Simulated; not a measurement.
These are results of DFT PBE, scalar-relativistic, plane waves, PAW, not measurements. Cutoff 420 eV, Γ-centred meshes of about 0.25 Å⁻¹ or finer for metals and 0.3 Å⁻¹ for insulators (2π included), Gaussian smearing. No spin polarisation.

This relaxed Ba₂SrP₂ cell comes from a structure search over trial cells.

```cif
data_structure
_symmetry_space_group_name_H-M 'P3m1'
_symmetry_Int_Tables_number 156
_cell_length_a 5.1086
_cell_length_b 5.1086
_cell_length_c 7.9916
_cell_angle_alpha 90.000
_cell_angle_beta 90.000
_cell_angle_gamma 120.000
_cell_volume 180.62
loop_
_atom_site_label
_atom_site_type_symbol
_atom_site_symmetry_multiplicity
_atom_site_Wyckoff_symbol
_atom_site_fract_x
_atom_site_fract_y
_atom_site_fract_z
_atom_site_occupancy
Ba1 Ba 1 c 0.66667 0.33333 0.34802 1
Ba2 Ba 1 a 0.00000 0.00000 0.99815 1
Sr1 Sr 1 b 0.33333 0.66667 0.65533 1
P1 P 1 b 0.33333 0.66667 0.23538 1
P2 P 1 c 0.66667 0.33333 0.76312 1
```

Task: Does it survive phonon and random-displacement tests?

Result: As far as tested, yes. The phonons on a 2×2×1 q mesh of the computed 5-atom cell show no imaginary mode. After random moves of the atoms it relaxes back. The optical modes at Γ run from 58 to 205 cm⁻¹ without the long-range field that lifts LO modes in polar insulators, and the highest mode on the mesh lies at 235 cm⁻¹. Around Ba on its first site lie 3 P at 3.08 Å, 1 P at 3.32 Å, 3 Sr at 3.84 Å and 3 Ba at 4.06 Å; Ba on its second site is surrounded by 6 P at 3.50–3.51 Å, 3 Sr at 4.03 Å and 3 Ba at 4.06 Å; Sr is surrounded by 3 P at 3.07 Å, 1 P at 3.36 Å and 6 Ba at 3.84–4.03 Å; P on its first site has 3 Ba at 3.08 Å, 1 Sr at 3.36 Å and 3 Ba at 3.51 Å; 1 more site not described.

Wall-clock times, where recorded: PBE cell relaxation (5 atoms), 16 s on one thread; PBE phonon run, 98 s on 3 threads. They ran on AMD EPYC 9R45 (Zen 5). Launch command of the longer: `dft run input.yaml --threads 3 --pin off --max-ram 7680MiB --backend cpu --events-out ev --progress --plain --runs-dir out`. The times give a sense of scale, and aren't a controlled comparison. The hosts were shared, so the times are rough. The program was a development build.
